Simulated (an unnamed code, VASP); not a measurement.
BP: VASP beside the unnamed code

```
B P
1.0
     5.15769    0.00000    0.00000
     0.00000    5.15769    0.00000
     0.00000    0.00000    5.15769
B P
4 4
Direct
  0.87500 0.87500 0.87500
  0.62500 0.12500 0.37500
  0.12500 0.37500 0.62500
  0.37500 0.62500 0.12500
  0.37500 0.37500 0.37500
  0.12500 0.62500 0.87500
  0.62500 0.87500 0.12500
  0.87500 0.12500 0.62500
```

Alike in both runs: task relaxation of cell and atoms; functional PBE; k mesh 4 × 4 × 4; occupations gaussian, width 0.1 eV; no spin polarisation.

```csv
,VASP,unnamed code
version,VASP 6.6.1,unnamed code
potentials or method,"VASP PAW PBE potentials, release 64 (B, P)","scalar-relativistic, plane waves, PAW"
plane-wave cutoff (eV),600,420
valence electrons in the cell,32,32
```

```csv
,VASP,unnamed code,unnamed code less VASP
"gap on the k mesh at the Fermi level, each at its own relaxed structure (eV)",none,none,-
relaxed volume (Å³/atom),18.83,18.84,+0.004
relaxed cell length with the largest relative difference (Å),5.321,5.321,+0.0004
energy change over the relaxation (meV/atom),-47,-48,-1.8
```

A gap of «none» marks a metal or a gap that the smearing closes.

Run times:

|  | VASP | unnamed code |
| --- | --- | --- |
| wall time | not given | 22 s |
| run on | 1 core | 1 thread |
| processor | Intel Xeon 6975P-C (Granite Rapids) | Arm Neoverse V1 |
| launch command | `mpirun -np 1 vasp_std > vasp.out` | `dft run input.yaml --threads 1 --pin off --max-ram 2048MiB --backend cpu --events-out ev --progress --plain --runs-dir out` |

Each time is that of a single run on a shared host, so it is rough. The unnamed code's time covers its whole relaxation, of 5 steps. The unnamed code was a development build. These times show the scale of the cost.
